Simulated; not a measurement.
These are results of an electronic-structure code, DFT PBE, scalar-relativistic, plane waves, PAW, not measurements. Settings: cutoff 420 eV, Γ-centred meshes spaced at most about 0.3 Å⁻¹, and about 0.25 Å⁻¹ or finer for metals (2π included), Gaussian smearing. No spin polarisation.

All energies are static (0 K, no zero-point motion).

Two relaxed structures of YTiGeAs3:

A.

```xyz
6
Lattice="3.3664 1.9436 3.3819 -3.3664 1.9436 3.3819 0.0000 -3.8872 3.3819" Properties=species:S:1:pos:R:3 pbc="T T T"
Y     0.0000    0.0000    2.3421
Ti    0.0000    0.0000    6.6845
Ge    0.0000    0.0000    9.5238
As   -1.5279   -0.8822    4.8077
As    1.5279   -0.8822    4.8077
As    0.0000    1.7643    4.8077
```

B.

```xyz
6
Lattice="8.5569 -1.9391 0.0000 8.5569 1.9391 0.0000 -0.8668 0.0000 3.9127" Properties=species:S:1:pos:R:3 pbc="T T T"
Y     9.5675    0.0000    2.3534
Ti    4.1939    0.0000    0.8670
Ge   15.6086    0.0000    0.0794
As    1.6193    0.0000    0.4455
As   12.4090    0.0000    2.9187
As    6.6362    0.0000    1.7452
```

Question: Which form is favoured at zero pressure, and by what margin per atom?

Answer: B is lower, by 205 meV/atom. A has space group R3m (No. 160), 22.1 Å³/atom and no gap on its mesh; B has space group Cm (No. 8), 21.6 Å³/atom and no gap. The shortest distance is 2.51 Å (Ge–As) in A and 2.57 Å (Ge–As) in B. In A, Y is surrounded by 1 Ge at 2.96 Å, 3 As at 3.03 Å and 6 As at 3.49 Å; Ti has 6 As at 2.58–2.60 Å and 1 Ge at 2.84 Å; Ge has 3 As at 2.51 Å, 1 Ti at 2.84 Å and 1 Y at 2.96 Å; As has 1 Ge at 2.51 Å, 2 Ti at 2.58–2.60 Å and 1 Y at 3.03 Å. In B, Y has 6 As at 2.79–2.99 Å; Ti is surrounded by 6 As at 2.60–2.84 Å; Ge has 3 As at 2.57–2.59 Å and 3 As at 3.00–3.15 Å; As on its first site has 1 Ti at 2.61 Å, 4 Y at 2.79–2.80 Å and 1 Ge at 3.15 Å; 2 more sites not described. Both come from invented guesses.

Cells relaxed within their symmetry can be saddle points.
